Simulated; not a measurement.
## Calculated XPS core lines for YbS

Cell: a COD entry whose atoms were relaxed with PBE, the cell held, repeated to a supercell; a hole's nearest image is 8.0 Å away.

```cif
data_YbS
_symmetry_space_group_name_H-M 'Fm-3m'
_symmetry_Int_Tables_number 225
_cell_length_a 5.6770
_cell_length_b 5.6770
_cell_length_c 5.6770
_cell_angle_alpha 90.000
_cell_angle_beta 90.000
_cell_angle_gamma 90.000
loop_
_atom_site_label
_atom_site_type_symbol
_atom_site_symmetry_multiplicity
_atom_site_Wyckoff_symbol
_atom_site_fract_x
_atom_site_fract_y
_atom_site_fract_z
Yb1 Yb 4 b 0.5000 0.5000 0.5000
S9 S 4 a 0.0000 0.0000 0.0000
```

One atom of each set is listed; the run and its k-mesh use a cell of 16 atoms with edges of 8.03, 8.03, 8.03 Å.

All values are calculated (DFT, PBE, plane waves and PAW, scalar-relativistic, 420 eV cutoff, Γ-centred 4×4×4 k-points, Fermi–Dirac smearing 0.05 eV), not measured.

Each value is a total-energy difference between the cell with one core hole and the ground state (ΔSCF), counted from the Fermi energy. The valence electrons get no spin in the cell with the hole, so they can't polarise against the unpaired core electron; that puts absolute values high, by some tenths of an eV and in some cases by about 1 eV.

(1) What binding energies does the calculation give for S 2p?

Absolute PBE values can be off by an eV or more. Multiplets, satellites and widths aren't calculated.

Answers

(1) 

```tsv
line	atom	first shell	E_B (eV)	j = l + ½ / j = l − ½ (eV)
S 2p	9	6 Yb at 2.84 Å	162.5	162.1 / 163.3
```

For p, d and f shells E_B is the weighted mean of the two lines, whose splitting comes from the free atom's Dirac orbitals.

Run time: the run behind this (16 atoms in its input) needed 75 s of wall time on one thread of Arm Neoverse V1. The command was `dft run input.yaml --threads 1 --pin off --max-ram 2560MiB --backend cpu --events-out ev --progress --plain --runs-dir out`. The host was shared, and the program was a development build.
